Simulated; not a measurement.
Input

```yaml
crystal:
  lattice:
    - [-1.5764210372, 1.5764210372, 1.5764210372]
    - [1.5764210372, -1.5764210372, 1.5764210372]
    - [1.5764210372, 1.5764210372, -1.5764210372]
  atoms:
    - { symbol: Mo, position: [0.0, 0.0, 0.0] }
hamiltonian:
  xc: r2scan
  pseudopotentials:
    kind: paw
    paw:
      Mo: "pseudopotentials/Mo.paw"
basis:
  ecutwfc: 500
  fft_grid_basis: typed
kpoints:
  mp_grid: { grid: [14, 14, 14], shift: [0, 0, 0] }
magnetization:
  spin_polarized: false
scf:
  occupations: { method: gaussian, width: 0.3 }
  lower_state_search: "off"
output:
  stress: true
```

and its output:

```
Engine: dft, aarch64-unknown-linux-gnu
Pseudopotentials: kind: paw
Pseudopotential: Mo, paw, valence charge 14, recommended cutoff 500 eV (meta_gga) 
Functional definition: r2SCAN
  parameter k0 = 0.174
  parameter k1 = 0.065
  parameter a1 = 4.9479
  exchange = r2scan_x(k0 = k0, k1 = k1, a1 = a1)
  correlation = r2scan_c
Crystal: 1 atoms, lattice volume = 15.670 Å³
Basis set: ecut = 500 eV, 381 PW (Γ), exchange–correlation on 80×80×80 points (64 copies of the dense FFT grid, shifted against one another)
Bands: 11, of which v1, the nominal top of the filled ones, is band 7 counted from 1 (6 counted from 0)
Symmetry: 48 space group operations
Space group: Im-3m (ITA 229), of the structure as read, at distance tolerance 2.5e-5 Å
k-points: 104 of 2744
Non-local potential: Mo, projectors of the file, l = 0: 3, l = 1: 2, l = 2: 2, l = 3: 1
PAW form: soft (Blöchl's): semilocal exchange-correlation on the pseudo side does not see the compensation charge
PAW frozen core: Mo, regenerated for the run's functional (the file was generated under x = pbe(κ = 0.804, μ = 0.2195149727645171), c = pbe(β = 0.06672455060314922))
PAW one-centre angular grid: Mo, 590 points (default); XC on 160 Gauss nodes
Initial density: superposition of atomic densities (neutral atoms: chi_scale 0, normalization atom), corrected by the library's trained network
Initial wavefunctions: pseudopotential atomic-orbital guess
Functional: x = r2scan, c = r2scan; τ floored in thin density (d = 2e-4 eV/Å³)
SCF iter   1: F=-4967.599098 eV  HF=-4967.604029 eV  |F-HF|=4.93e-3  |Δ(HF+E_count)|=         —  Δρ=9.70e-3  dr2=1.20e-2  dr2_τ=2.00e-2  ethr=1.77e-3  ⟨swp⟩=5.0  Hψ=6425  notcnv=0
SCF iter   2: F=-4967.603511 eV  HF=-4967.603223 eV  |F-HF|=2.88e-4  |Δ(HF+E_count)|=   8.07e-4  Δρ=3.10e-3  dr2=2.88e-4  dr2_τ=5.12e-4  ethr=8.58e-5  ⟨swp⟩=2.7  Hψ=2695  notcnv=0
SCF iter   3: F=-4967.603530 eV  HF=-4967.603468 eV  |F-HF|=6.12e-5  |Δ(HF+E_count)|=   2.46e-4  Δρ=1.43e-3  dr2=6.06e-5  dr2_τ=1.57e-5  ethr=2.06e-6  ⟨swp⟩=1.0  Hψ=1158  notcnv=0
SCF iter   4: F=-4967.603535 eV  HF=-4967.603536 eV  |F-HF|=4.57e-8  |Δ(HF+E_count)|=   6.72e-5  Δρ=5.76e-5  dr2=2.23e-7  dr2_τ=4.80e-8  ethr=4.33e-7  ⟨swp⟩=3.0  Hψ=1928  notcnv=0
iter 5 did not close the SCF: its close was put off for the readings that it lacked (scf_convergence_deferred on its scf_iter line)
SCF iter   5: F=-4967.603536 eV  HF=-4967.603536 eV  |F-HF|=7.97e-10  |Δ(HF+E_count)|=   1.98e-8  Δρ=6.89e-6  dr2=3.39e-9  dr2_τ=9.64e-10  ethr=1.59e-9  ⟨swp⟩=2.1  Hψ=1744  notcnv=0
SCF iter   6: F=-4967.603536 eV  HF=-4967.603536 eV  |F-HF|=1.36e-11  |Δ(HF+E_count)|=   1.90e-9  Δρ=8.28e-7  dr2=4.54e-11  dr2_τ=1.41e-11  ethr=2.42e-11  ⟨swp⟩=1.7  Hψ=3515  notcnv=0
SCF 1 converged in 6 iterations: F = -4967.603536 eV  dr2 = 4.54e-11
SCF converged after 6 iterations
Free energy (F): -4967.603536 eV
Harris-Foulkes:  -4967.603536 eV  (|F-HF|=1.36e-11)
Internal energy: -4967.570162 eV  (E = F + TS)
E sigma→0 (E₀):  -4967.586849 eV
Entropy (-TS):   -0.033374 eV (-33.374 meV/atom)
Fermi energy:    21.014809 eV
--- Per-component energies (eV) ---
  E_band       = -68.442437
  E_kinetic    = 439.791390
  E_local      = -782.829804  (includes V_loc(G=0)·N_el)
  E_nonlocal   = 142.125324
  E_hartree    = 258.094141
  E_xc         = -178.536032
  E_vxc        = -256.311833  (∫ρ·V_xc dr)
  E_paw        = -3217.127172  (= ΣΔE_a)
  E_vpaw       = -144.386471  (= ΣTr[D̂ρ^β])
  E_aug_tail   = 0.000003  (compensation charges beyond the density's cutoff)
  E_vtau       = 16.980520  (kinetic-family band-sum trace: ∫τ·v_τ [+ j·A + Jᵃ·Aᵃ] dr)
  E_ewald      = -1628.866808
  E_core_change = -0.221204  (= ΣΔE_core)
  E_smearing   = -0.033374  (= −TS)
  E_closure    = 0.000000  (closes the sum)
  Σ components = -4967.603536   (vs F -4967.603536, Δ=0.00e0)
--- Stress (GPa, compression-positive) ---
       -0.096982       0.000000      -0.000000
       -0.000000      -0.096982       0.000000
        0.000000       0.000000      -0.096982
  P = ⅓ Tr σ = -0.0970 GPa (-0.970 kbar)
```

Command:

```sh
dft run input.yaml --threads 2 --pin off --max-ram 5120MiB --backend cpu --events-out ev --progress --plain --runs-dir out
```

On 2 threads of Arm Neoverse V1 (shared host) this took about 1.6 s of wall time and 3 s of CPU time, with 0.31 GiB at the peak.
